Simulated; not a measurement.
The calculation used DFT PBE, scalar-relativistic, plane waves, PAW. All cells share a 420 eV cutoff and Γ-centred k meshes spaced at most about 0.3 Å⁻¹ (2π included). No spin polarisation in the final relaxations.

These are static total energies at zero pressure.

Two relaxed structures of HfBrF3:

1.

```yaml
crystal:
  lattice:
    - [3.84505, 0.00000, 0.00000]
    - [0.00000, 3.84505, 0.00000]
    - [0.00000, 0.00000, 5.54811]
  atoms:
    - { symbol: Hf, position: [0.50000, 0.50000, 0.63979] }
    - { symbol: Br, position: [0.00000, 0.00000, 0.87022] }
    - { symbol: F, position: [0.50000, 0.50000, 0.98658] }
    - { symbol: F, position: [0.50000, 0.00000, 0.46391] }
    - { symbol: F, position: [0.00000, 0.50000, 0.46391] }
```

2.

```yaml
crystal:
  lattice:
    - [3.09686, 1.78797, 2.21884]
    - [-3.09686, 1.78797, 2.21884]
    - [0.00000, -3.57595, 2.21884]
  atoms:
    - { symbol: Hf, position: [0.16989, 0.16989, 0.16989] }
    - { symbol: Br, position: [0.78352, 0.78352, 0.78352] }
    - { symbol: F, position: [0.26635, 0.70559, 0.26635] }
    - { symbol: F, position: [0.26635, 0.26635, 0.70559] }
    - { symbol: F, position: [0.70559, 0.26635, 0.26635] }
```

**Question.** Which would you expect to be lower, and how large is the difference?

**Answer.** Cell 2 is lower, by 8 meV/atom. Cell 1 has space group P4mm (No. 99), 16.4 Å³/atom and a gap of 3.06 eV on its mesh; cell 2 has space group R3m (No. 160), 14.7 Å³/atom and a gap of 2.81 eV. Counting Br or F atoms around Hf (for each partner element, those within 1.25 times its shortest distance or 1.15 times the sum of covalent radii, where it is the nearest in units of that sum or under 1.3), cell 1 has Hf 9 and cell 2 has Hf 7. In cell 1, around Hf lie 1 F at 1.92 Å, 4 F at 2.16 Å and 4 Br at 3.00 Å; Br has 4 F at 2.79 Å, 4 F at 2.96 Å and 4 Hf at 3.00 Å; F on a site of symmetry 4mm is surrounded by 1 Hf at 1.92 Å and 4 Br at 2.79 Å; 1 more site not described. In cell 2, Hf is surrounded by 3 F at 2.09 Å, 3 F at 2.25 Å and 1 Br at 2.57 Å; Br has 1 Hf at 2.57 Å, 6 F at 2.81–2.93 Å and 6 F at 3.11 Å; around F lie 1 Hf at 2.09 Å, 1 Hf at 2.25 Å, 6 F at 2.72–2.87 Å, 2 Br at 2.81–2.93 Å and 2 Br at 3.11 Å. Both come from invented guesses.

No dispersion correction is applied, so the spacing and binding between layers, chains or molecules are poorly described (P4mm), and this can change margins and order among such cells. These runs have no spin–orbit coupling, which can matter for Hf. Kohn–Sham gaps at this level usually fall short of measured ones. With atoms moved at random, R3m came back. Other cells relaxed within their symmetry can be saddle points.

Of two of the runs behind this (PBE cell relaxation; inputs of 5 atoms), the shorter needed 21 s of wall time and the longer 2 min, on one thread of Intel Xeon Platinum 8488C (Sapphire Rapids). Launch command: `dft run input.yaml --threads 1 --pin off --max-ram 2560MiB --backend cpu --events-out ev --progress --plain --runs-dir out`. The hosts were shared with other jobs. The program was a development build.
